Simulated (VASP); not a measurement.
Set up this calculation in VASP 6.6.1, as the native input.

```
Task                   : single point
Functional             : LDA
Potentials or basis    : VASP PAW LDA potentials, release 64 (Ti_sv, O)
Cutoff                 : 520 eV
k mesh                 : 7 × 7 × 6
Occupations            : gaussian, width 0.05 eV
Spin                   : collinear spin, ferromagnetic start
Starting moments       : [1.0, 0.0] μB
Fixed moment           : 0 μB
Further INCAR settings : ALGO = Fast; EDIFF = 1e-07; NBANDS = 20
```

The structure of TiO lies in POSCAR:

```
TiO
1.0
    3.0094341500      0.0000000000      0.0000000000
   -1.5047170800      2.6062464300      0.0000000000
    0.0000000000      0.0000000000      2.9370586300
Ti O
1 1
Direct
    0.0000000000      0.0000000000      0.0000000000
    0.6666666667      0.3333333333      0.5000000000
```

The cell comes from a database or a generator and needn't be the stable form of this composition.

The input as run:

INCAR

```
ALGO = Fast
EDIFF = 1E-7
ENCUT = 520
ISIF = 2
ISMEAR = 0
ISPIN = 2
LASPH = True
LCHARG = False
LMAXMIX = 4
LORBIT = 11
LREAL = False
LWAVE = False
MAGMOM = 1 0
NBANDS = 20
NELM = 100
NUPDOWN = 0
PREC = Accurate
SIGMA = 0.05
```

KPOINTS

```
k-points
0
Gamma
  7 7 6
```

Potentials or basis: VASP PAW LDA potentials, release 64 (Ti_sv, O).

The run is started by

```console
$ cat potpaw_LDA.64/Ti_sv/POTCAR potpaw_LDA.64/O/POTCAR > POTCAR
$ mpirun -np 1 vasp_std > vasp.out
```

Results of the run:

```yaml
Pressure: -38.1 GPa
Net_moment: 0.00 μB per cell
Valence_electrons_inside_the_program's_atomic_spheres: Ti 10.16; O 4.92
```

Caveat: the pressure on the cell as given is tens of GPa; the total moment is fixed, so each spin has its own Fermi level.

Wall time 22 s on 1 thread of Intel(R) Xeon(R) Platinum 8375C CPU @ 2.90GHz (Ice Lake) (shared host), peak memory 0.14 GiB.
